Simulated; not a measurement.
Y started on an In site and an O vacancy, 2.23 Å apart on the ideal sites in bixbyite In2O3, 79 atoms, charge −1

Theory: DFT, PBEsol, PAW, plane waves.

Command:

```sh
dft run in.yaml --threads 8 --pin off --max-ram 118750MiB --runs-dir r --events-out ev --progress --plain --backend cuda --devices 0, --max-vram 170GiB
```

The input less its lattice and atoms (starting moments on atoms near the defect: 1 μB in all):

```yaml
crystal:
  symmetry: { detect: false }
kpoints:
  mp_grid: { grid: [1, 1, 1], shift: [0.25, 0.25, 0.25] }
hamiltonian:
  xc: pbesol
total_charge: -1
magnetization:
  spin_polarized: true
scf:
  occupations: { method: fermi_dirac, width: 0.01 }
relax:
  f_tol: 0.03
  max_steps: 80
  escape_saddle: false
  adjacent_minimum: "off"
output:
  forces: true
  eigenvalues: true
  populations: true
  charged_corrections: { epsilon: 9 }
```

Start:

```
In O Y
1.0
    10.16144    0.00000    0.00000
     0.00000   10.16144    0.00000
     0.00000    0.00000   10.16144
In O Y
31 47 1
Direct
  0.24993 0.24777 0.24882
  0.46581 0.00107 0.24923
  0.03609 0.99870 0.74959
  0.24777 0.46719 0.00012
  0.74917 0.03138 0.99910
  0.00217 0.25136 0.46547
  0.99709 0.74839 0.03543
  0.03233 0.49842 0.25039
  0.24823 0.03363 0.49744
  0.49932 0.24795 0.03626
  0.75057 0.53335 0.99584
  0.24724 0.96550 0.99830
  0.50139 0.24955 0.53636
  0.53745 0.99833 0.74769
  0.96717 0.00093 0.24700
  0.75146 0.24658 0.25398
  0.74926 0.46565 0.49782
  0.25234 0.53086 0.49733
  0.00169 0.74912 0.53323
  0.00050 0.24593 0.96482
  0.25053 0.74989 0.25241
  0.49758 0.74847 0.46733
  0.24964 0.24755 0.75190
  0.46805 0.50163 0.75163
  0.74921 0.74699 0.74911
  0.24810 0.75101 0.74625
  0.75206 0.75192 0.24752
  0.74874 0.24777 0.74934
  0.96706 0.49571 0.74846
  0.74993 0.96800 0.50051
  0.49870 0.74784 0.96800
  0.39032 0.15326 0.38255
  0.61021 0.34313 0.38520
  0.11439 0.15456 0.61889
  0.38255 0.39170 0.15704
  0.37892 0.60890 0.34639
  0.61468 0.11040 0.15403
  0.15605 0.38337 0.39144
  0.34461 0.38202 0.61102
  0.15914 0.61653 0.10899
  0.10987 0.34520 0.11910
  0.11998 0.10974 0.34849
  0.34531 0.11388 0.10706
  0.60966 0.65216 0.11341
  0.38677 0.84735 0.11756
  0.85067 0.88063 0.11033
  0.88038 0.11283 0.84720
  0.65690 0.12101 0.60972
  0.84331 0.11855 0.39123
  0.38040 0.11104 0.65350
  0.88771 0.34546 0.62255
  0.89019 0.15229 0.11582
  0.88637 0.38763 0.34444
  0.88402 0.60676 0.15408
  0.10855 0.84327 0.87955
  0.11479 0.60999 0.65485
  0.11789 0.39168 0.84371
  0.11012 0.65442 0.38385
  0.61738 0.89262 0.34601
  0.11817 0.88743 0.15160
  0.34435 0.88200 0.38887
  0.15353 0.88106 0.61075
  0.34433 0.61963 0.88906
  0.38802 0.34413 0.88145
  0.60997 0.15440 0.88543
  0.15307 0.11595 0.89438
  0.88776 0.65693 0.88387
  0.88166 0.89031 0.65569
  0.65521 0.88173 0.89079
  0.61207 0.84256 0.61706
  0.39106 0.65557 0.62162
  0.88636 0.84816 0.38059
  0.61584 0.60847 0.84426
  0.61589 0.38795 0.65196
  0.37993 0.88961 0.84536
  0.84469 0.61918 0.61562
  0.65582 0.61892 0.39004
  0.84743 0.38269 0.88648
  0.53605 0.50133 0.24947
```

Steps:

| step | energy less the first (eV) | largest force component (eV/Å) |
| --- | --- | --- |
| start | 0.000 | 0.979 |
| 1 | -0.612 | 0.375 |
| 2 | -0.765 | 0.143 |
| 3 | -0.768 | 0.074 |
| 4 | -0.770 | 0.023 |

End:

```
In O Y
1.0
    10.16144    0.00000    0.00000
     0.00000   10.16144    0.00000
     0.00000    0.00000   10.16144
In O Y
31 47 1
Direct
  0.24885 0.24790 0.24732
  0.46724 0.00078 0.24865
  0.03430 0.99826 0.74980
  0.24785 0.46566 0.99743
  0.75080 0.03299 0.99887
  0.00076 0.25009 0.46558
  0.99754 0.74773 0.03386
  0.03456 0.50046 0.24986
  0.24997 0.03393 0.49953
  0.49963 0.24950 0.02942
  0.74590 0.52033 0.00553
  0.24980 0.96422 0.99953
  0.50103 0.24891 0.53220
  0.53347 0.99879 0.74964
  0.96604 0.99956 0.24996
  0.75438 0.25270 0.24689
  0.75183 0.46759 0.50197
  0.24718 0.53394 0.50214
  0.99948 0.75001 0.53542
  0.00175 0.24751 0.96452
  0.24695 0.75226 0.25156
  0.49885 0.75402 0.46970
  0.24998 0.24914 0.74754
  0.46704 0.49943 0.74930
  0.75025 0.74803 0.75336
  0.24981 0.74923 0.75089
  0.75099 0.75062 0.25205
  0.75110 0.24768 0.74747
  0.96534 0.49949 0.75183
  0.75121 0.96647 0.50030
  0.50044 0.74884 0.96622
  0.39072 0.15560 0.37976
  0.61279 0.34513 0.37854
  0.10938 0.15364 0.61711
  0.38273 0.38796 0.15013
  0.37692 0.61252 0.34844
  0.61915 0.11534 0.15274
  0.15545 0.38166 0.38824
  0.34654 0.38167 0.60773
  0.15440 0.61750 0.11028
  0.10975 0.34513 0.11683
  0.11830 0.10934 0.34468
  0.34733 0.11713 0.10714
  0.60952 0.65313 0.11974
  0.39033 0.84415 0.11877
  0.84475 0.88180 0.11055
  0.88223 0.10739 0.84476
  0.65448 0.11760 0.60821
  0.84526 0.11960 0.38789
  0.38263 0.10925 0.65280
  0.89090 0.34525 0.61763
  0.89149 0.15359 0.11655
  0.88253 0.39208 0.34654
  0.88016 0.60908 0.15731
  0.10832 0.84323 0.88241
  0.11748 0.60925 0.65616
  0.11771 0.38849 0.84413
  0.10787 0.65472 0.38308
  0.61824 0.89172 0.34528
  0.11708 0.89006 0.15368
  0.34606 0.88363 0.38962
  0.15513 0.88137 0.60999
  0.34562 0.61698 0.89045
  0.38876 0.34467 0.87923
  0.61063 0.15307 0.88002
  0.15563 0.11642 0.88887
  0.88601 0.64810 0.88682
  0.88148 0.88881 0.65573
  0.65385 0.88099 0.89135
  0.61113 0.84592 0.61988
  0.39000 0.65434 0.61882
  0.89079 0.84686 0.38314
  0.61775 0.60751 0.84773
  0.61840 0.38913 0.65207
  0.38183 0.88926 0.84586
  0.84651 0.61781 0.61284
  0.65499 0.62278 0.39781
  0.84602 0.37654 0.88908
  0.52960 0.50355 0.25432
```

The run converged.

Time: 7.3 s of wall time on one NVIDIA GB200 with 8 processor threads, on a host shared with other runs; peak host memory 2.1 GiB.

(1) How much energy did the relaxation gain, and which atom moved most?

The moment started at 1 μB and ended at 0.9 μB; no other spin state is shown. The one k point has no symmetry partners, which can distort the end along one axis.

## Answers

(1) 0.77 eV in 4 steps, from a start with small random displacements; atom 11 (In) moved 0.17 Å, the median atom 0.04 Å (drift of the whole cell removed).
